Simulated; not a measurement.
# Al2InSb3: the band gap up the ladder of functionals

An exercise on one series of results from a longer session: the logs are not shown, and one member is left open.

Code: an electronic-structure code. PAW datasets, plane waves. All values are calculated for a non-magnetic cell, which may be hypothetical.

### The cell

The cell was relaxed beforehand with r2SCAN.

Space group P3m1 (No. 156), trigonal; a = 4.456 Å, c = 10.912 Å in the conventional setting, 31.28 Å³ an atom. Near Al stand 4 Sb at 2.66–2.71 Å; near Al stand 4 Sb at 2.68–2.71 Å; near In stand 4 Sb at 2.78–2.83 Å; near Sb stand 4 Al at 2.68–2.71 Å; near Sb stand 3 Al at 2.71 Å and 1 In at 2.83 Å.

The structure in full:

Space group P3m1 (No. 156). a = 4.456 Å, b = 4.456 Å, c = 10.912 Å, α = 90.00°, β = 90.00°, γ = 120.00°
| atom | site | symmetry | x | y | z |
| --- | --- | --- | --- | --- | --- |
| Al | 1a | 3m. | 0.0000 | 0.0000 | 0.9946 |
| Al | 1c | 3m. | 0.6667 | 0.3333 | 0.6712 |
| In | 1b | 3m. | 0.3333 | 0.6667 | 0.3349 |
| Sb | 1c | 3m. | 0.6667 | 0.3333 | 0.9168 |
| Sb | 1b | 3m. | 0.3333 | 0.6667 | 0.5941 |
| Sb | 1a | 3m. | 0.0000 | 0.0000 | 0.2384 |

The first run:

input.yaml

```yaml
crystal:
  lattice:
    - [4.4563782007, 0.0, 0.0]
    - [-2.2281891004, 3.8593367307, 0.0]
    - [0.0, 0.0, 10.9121706838]
  atoms:
    - { symbol: Al, position: [0.0, 0.0, -0.0054227728] }
    - { symbol: Al, position: [0.6666666667, 0.3333333333, 0.6711904493] }
    - { symbol: In, position: [0.3333333333, 0.6666666667, 0.3348984167] }
    - { symbol: Sb, position: [0.6666666667, 0.3333333333, 0.9167945578] }
    - { symbol: Sb, position: [0.3333333333, 0.6666666667, 0.5941497403] }
    - { symbol: Sb, position: [0.0, 0.0, 0.2383896085] }
kpoints:
  mp_grid: { grid: [6, 6, 2] }
  band_path:
    path:
      - [[0.0, 0.0, 0.0], [0.5, 1.243980115528e-17, -4.848907978611e-18], [0.3333333333333, 0.3333333333333, -3.232605319074e-18], [0.0, 0.0, 0.0], [2.328011785259e-36, -1.164005892629e-36, 0.5], [0.5, 1.264196976677e-17, 0.5], [0.3333333333333, 0.3333333333333, 0.5], [2.328011785259e-36, -1.164005892629e-36, 0.5]]
      - [[0.5, 1.264196976677e-17, 0.5], [0.5, 1.243980115528e-17, -4.848907978611e-18]]
      - [[0.3333333333333, 0.3333333333333, 0.5], [0.3333333333333, 0.3333333333333, -3.232605319074e-18]]
    npoints: 10
hamiltonian:
  xc: pbe
scf:
  occupations: { method: fermi_dirac, width: 0.02 }
  n_extra_bands: 5
output:
  forces: true
  stress: true
  eigenvalues: true
```

Started as:

```sh
$ dft run input.yaml --threads 4 --pin off --max-ram 6451MiB --backend cpu --events-out ev --progress --plain --runs-dir out
```

Steps of the session up to this table: PBE band path; Single point with r2SCAN; Single point with HSE06; Single point with PBE+SOC; Single point with PBE0.

One of the session's tables, all rows but one given; the rest of the session is left out.

| level | gap (eV) |
| --- | --- |
| PBE | 0.63 |
| r2SCAN | 1.13 |
| HSE06 | 1.35 |
| PBE+SOC | ? |
| PBE0 | 1.94 |

Estimate the missing values for PBE+SOC.

As computed: gap (eV): 0.41. In the column «gap (eV)» it is the lowest.

What this shows: The gap runs from 0.41 eV (PBE+SOC) to 1.94 eV (PBE0). PBE reaches 47 % of the HSE06 value, and r2SCAN 84 %. PBE0 lies 0.59 eV above HSE06, which differs from it by screening the long-range exchange.

Limits of these values: Warnings in the runs' records: stress exchange threshold loose, stress scf threshold loose.

Time and hardware: 5 timed runs behind this (inputs of 6 atoms) took 4.5 s to 1.7 min of wall time each (median 15 s), on 4 threads of Intel Xeon Platinum 8488C (Sapphire Rapids). For example: r2SCAN single point, 4.5 s; PBE band structure, 5.2 s; PBE0 single point, 1.7 min; HSE06 single point, 1.7 min. This isn't a like-for-like benchmark. The hosts were shared, so the times are rough. The program was a development build.
